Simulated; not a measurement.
# LaSe, relaxed from a PbO-type start to space group Pm-3m (read at 0.02 Å)

Method: PBE, scalar-relativistic; no spin polarisation; PAW, 420 eV, Γ-centred 6×6×10 mesh, 0.05 eV Gaussian smearing. The datasets are the program's generated set soft_2.

```yaml
crystal:
  lattice:
    - [5.26092, 0.00000, 0.00000]
    - [0.00000, 5.26092, 0.00000]
    - [0.00000, 0.00000, 3.70115]
  atoms:
    - { symbol: La, position: [0.50000, 0.00000, 0.50000] }
    - { symbol: La, position: [0.00000, 0.50000, 0.50000] }
    - { symbol: Se, position: [0.00000, 0.00000, 0.00000] }
    - { symbol: Se, position: [0.50000, 0.50000, 0.00000] }
```

The start was a prototype's sites filled with these elements. The Crystallography Open Database lists the compound in space group Fm-3m (rock salt), so this is a trial structure.

The geometry was relaxed with PBE and stays fixed; the gap of the first row includes a band path, the others are on their meshes. A negative pressure means that the level wants a smaller cell.

| level | k-mesh | gap (eV) | P (GPa) | f electrons (Löwdin) | rough cost (core-min) |
| --- | --- | --- | --- | --- | --- |
| PBE | 6×6×10 | metal | 0.0 | 0.21 | – |
| r²SCAN | 6×6×10, 500 eV | metal | 0.1 | 0.18 | 0.7 |
| PBEsol | 6×6×10 | metal | -3.5 | 0.21 | 0.27 |

**Question.** And under PBE with spin–orbit coupling (6×6×10): gap, pressure?

**Answer.** Gap zero (metallic), pressure 0.0 GPa; cost roughly 2.9 core-minutes.

**Question.** And under LDA (6×6×10): gap, pressure?

**Answer.** Gap zero (metallic), pressure -5.3 GPa; cost about 16 core-seconds.

**Why the levels differ.**

To first order a pressure P at this geometry moves the equilibrium volume by ΔV/V ≈ P/B0, with B0 = 69 GPa from PBE's equation of state: PBEsol −3.53/69.0 = −5.1 %, about 24.3 Å³/atom; LDA −5.28/69.0 = −7.7 %, about 23.6 Å³/atom (from 25.61). These are estimates, not relaxations, and those over 6 % overshoot where the cell shrinks, since it stiffens.

The pressures rise from LDA over PBEsol to PBE. The gradient terms favour an uneven density and so weaken the binding; PBEsol's are smaller than PBE's, and LDA has none.

Pressures are a third of the stress tensor's trace; costs are rough, on shared cores (Arm Neoverse V1).
